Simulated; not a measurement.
Relaxing Ca3F2

Level of theory: DFT PBE, scalar-relativistic, plane waves, PAW. Cutoff 420 eV, Γ-centred k mesh, Gaussian smearing, no spin polarisation in the final step.

Ca3F2 was placed on the sites of a reported Mg3P2 cell (Pn-3m, No. 224), with F in place of P, Ca in place of Mg, at a guessed volume.

```xyz
10
Lattice="6.2395 0.0000 0.0000 0.0000 6.2395 0.0000 0.0000 0.0000 6.2395" Properties=species:S:1:pos:R:3 pbc="T T T"
Ca    0.0000    3.1197    3.1197
Ca    0.0000    3.1197    0.0000
Ca    3.1197    0.0000    3.1197
Ca    0.0000    0.0000    3.1197
Ca    3.1197    0.0000    0.0000
Ca    3.1197    3.1197    0.0000
F     1.5599    1.5599    1.5599
F     1.5599    4.6796    4.6796
F     4.6796    4.6796    1.5599
F     4.6796    1.5599    4.6796
```

Cell and atoms relax at zero pressure; the relaxation can't lower the symmetry of the start.

Energies over the elements count from the elements' standard structures at the same level (F₂ as a molecule), with no empirical corrections.

(1) Describe the relaxed structure.

(2) What are its volume, energy, density and gap?

Results:

(1) It keeps Pn-3m (No. 224). Conventional cell: a = 6.224 Å. Ca has 4 F at 2.69 Å and 4 Ca at 3.11 Å; F has 6 Ca at 2.69 Å.

```xyz
10
Lattice="6.2237 0.0000 0.0000 0.0000 6.2237 0.0000 0.0000 0.0000 6.2237" Properties=species:S:1:pos:R:3 pbc="T T T"
Ca    0.0000    3.1119    3.1119
Ca    0.0000    3.1119    0.0000
Ca    3.1119    0.0000    3.1119
Ca    0.0000    0.0000    3.1119
Ca    3.1119    0.0000    0.0000
Ca    3.1119    3.1119    0.0000
F     1.5559    1.5559    1.5559
F     1.5559    4.6678    4.6678
F     4.6678    4.6678    1.5559
F     4.6678    1.5559    4.6678
```

(2) The volume per atom is 24.11 Å³. The density is 2.18 g/cm³. The energy over the elements is -1.537 eV/atom. The gap on the 6×6×6 mesh is 0.35 eV.

The final run used a 6×6×6 mesh on its 10-atom cell and 0.02 eV smearing. A structure relaxed within its symmetry needn't be a true minimum.

Cost: 2 runs of about 1.6 core-minutes in all, on Intel Xeon Platinum 8259CL (Skylake/Cascade Lake) (shared hosts).